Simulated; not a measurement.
# Property card for SnPtSe$_{3}$

Computed with DFT PBE, scalar-relativistic, plane waves, PAW.

Plane waves to 420 eV, a k mesh through Γ of 6×6×8 on the computed 5-atom cell and Gaussian smearing (0.10 eV); no spin polarisation.

The structure is relaxed at this level of theory with its symmetry kept, and needn't be the ground state of this composition.

```
Sn Pt Se
1.0
     5.94355    0.00000    0.00000
    -2.97177    5.14726    0.00000
     0.00000    0.00000    5.09743
Sn Pt Se
1 1 3
Cartesian
  0.0000 0.0000 0.0000
  0.0000 0.0000 2.5487
  2.6497 0.0000 0.0000
  -1.3248 2.2947 0.0000
  1.6469 2.8526 0.0000
```

| Quantity | Value |
| --- | --- |
| Space group | P-62m (No. 189) |
| Volume per atom | 31.19 Å³ |
| Formation energy from the elements' standard states (uncorrected) | +0.641 eV/atom |
| Kohn–Sham band gap | none (metal) |
| Density of states at the Fermi level | 2.2 states/eV per cell |
| Orbital (Löwdin) character within 0.5 eV of the Fermi level | Se 4p 53 %, Pt 5d 26 %, Pt 6s 12 % |
| Bader charge by site (e) | Sn (1 in the cell) 1.03, Pt (1 in the cell) -0.35, Se (3 in the cell) -0.23 |

Spin-orbit coupling is left out, which matters for the bands of heavy elements.

Another cell of SnPtSe3 relaxed alike, in Cmmm, lies 0.53 eV/atom lower, so this cell isn't the stable form at this level.

The cell was found from a structure generator's guess, not taken from experiment. Löwdin shares on free-atom orbitals overweight diffuse shells.

Wall times with 5 atoms in the input, where recorded: PBE single point, 2.7 min; PBE cell relaxation (2 runs), 92 s to 9.7 min each. They ran on one thread of Intel Xeon Platinum 8259CL (Skylake/Cascade Lake). Launch command: `dft run input.yaml --threads 1 --pin off --max-ram 2560MiB --backend cpu --events-out ev --progress --plain --runs-dir out`. Each time covers all that its run computed. The hosts were shared, so the times are rough. The program was a development build.
